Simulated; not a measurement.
## A sheet of Y2NF2 under strain

A free-standing layer, 5 atoms in a cell of 3.442 × 3.442 Å at 120° (terminated MXene, fcc type), 5.17 Å between its outer nuclei, built from a prototype, its stability not tested in these runs. The program: PBE+D3(BJ), PAW, 420 eV, 12×12×1 mesh. It is strained by x per cent equally along both axes, atoms relaxed; y is the tensile stress along x per length. The small cell can't ripple, as a free sheet would under compression.

| x (%) | y (N/m) | vacuum level over E_F (eV) |
| --- | --- | --- |
| -4.0 | -8.42 | 3.69 |
| -2.0 | -3.93 | 3.44 |
| 0.0 | 0.01 | 3.23 |
| 2.0 | 3.42 | 3.04 |
| 4.0 | 6.33 | 2.88 |
| 7.0 | ? | ? |

**Question.** Fit y = c1 x + c2 x² to the other rows, give the stiffness, and predict the missing row.

**Answer.** Least squares on the rows shown. y = 1.843 x − 0.06522 x². The stiffness C11 + C12 is 100 c1 = 184 N/m, and the parabola would peak at x = 14 %, far outside the rows, so that is no strength. At x = 7.0 the fit asked for gives 9.71 N/m. The run gave 9.91 N/m, so the fit is 0.20 N/m too low, 1.1 % of the span of the series, against an rms of 0.009 N/m on the fitted rows. The row lies outside the fitted range. With a term in x³ added, a fit to the same known rows predicts 9.83 N/m, so most of the miss is curvature that the known rows already hold.

In the withheld run the vacuum level lies 2.68 eV over E_F. The cell has an odd number of electrons and ran without spin polarisation, so a magnetic or disproportionated state may lie lower.

Wall time of the runs with 5 atoms in the input, where recorded: PBE+D3(BJ) relaxation (5 runs), 84 s to 2 min each; PBE+D3(BJ) cell relaxation, 1.9 min. They ran on one thread (processor not recorded). Each time covers all that its run computed. The program was a development build.
